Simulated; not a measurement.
# What a trial cell of Ba2Bi3 relaxes into

Level of theory: DFT PBE, scalar-relativistic, plane waves, PAW. Cutoff 420 eV, Gaussian smearing, Γ-centred meshes. Cell and atoms relax first on a coarse mesh, the cell is then made exact in the group found at 0.06 to 0.08 Å, and last on a converged mesh; the steps can't lower the symmetry of their start. No spin polarisation.

The guess for Ba2Bi3 was made by a generator: species swapped into a database cell of Er2Si3 (Pmm2, No. 25), with Ba on the Er sites and Bi on the Si sites. Lengths were set from tabulated atomic sizes, so they are only a guess.

```
CELL_PARAMETERS angstrom
4.67583 0.00000 0.00000
0.00000 4.74354 0.00000
0.00000 0.00000 8.17765
ATOMIC_POSITIONS crystal
Ba 0.00000 0.50000 0.00345
Ba 0.50000 0.50000 0.49503
Bi 0.50000 0.00000 0.81420
Bi 0.50000 0.00000 0.15643
Bi 0.00000 0.00000 0.35889
```

Formation energies are uncorrected and refer to the elements' standard structures at the same level.

**Question.** Which structure results?

**Answer.** The symmetry goes from Pmm2 (No. 25) to Pmmm (No. 47). The volume per atom grows by 12.7 %, from 36.3 to 40.9 Å³. The shortest distance goes from 2.80 Å (Bi–Bi) to 3.19 Å (Bi–Bi). The end is written in a standard setting, so origin, axes and order of atoms can differ from the start's. Conventional cell: a = 4.774 Å, b = 5.238 Å, c = 8.176 Å. Ba on its first site is surrounded by 8 Bi at 3.89 Å; around Ba on its second site lie 8 Bi at 3.54–3.62 Å; Bi on a site of symmetry mm2 is surrounded by 1 Bi at 3.19 Å, 2 Bi at 3.45 Å, 2 Ba at 3.62 Å and 4 Ba at 3.89 Å; Bi on a site of symmetry mmm is surrounded by 4 Bi at 3.45 Å and 4 Ba at 3.54 Å.

```
Ba Bi
1.0
     4.77440    0.00000    0.00000
     0.00000    5.23793    0.00000
     0.00000    0.00000    8.17639
Ba Bi
2 3
Direct
  0.00000 0.50000 0.50000
  0.50000 0.50000 0.00000
  0.50000 0.00000 0.30516
  0.50000 0.00000 0.69484
  0.00000 0.00000 0.00000
```

**Question.** How does it come out in energy, and is it a metal?

**Answer.** The formation energy is −0.73 eV/atom and the gap on the 6×6×4 mesh of the 5-atom cell is 0 eV (a metal).

The last run used Gaussian smearing of 0.10 eV. Spin–orbit coupling, which can matter for Bi, is left out. A structure relaxed within its symmetry needn't be a true minimum. Another cell of the same search, in Immm, lies 61 meV/atom lower, so this cell isn't the stable form at this level.

Time and hardware: 3 of the runs behind this (PBE cell relaxation; inputs of 5 atoms) took 2.3 to 3 min of wall time each, on one thread of Intel Xeon at 2.7 GHz. Launch command: `dft run input.yaml --threads 1 --pin off --max-ram 2560MiB --backend cpu --events-out ev --progress --plain --runs-dir out`. The hosts were shared, so the times are rough. The program was a development build.
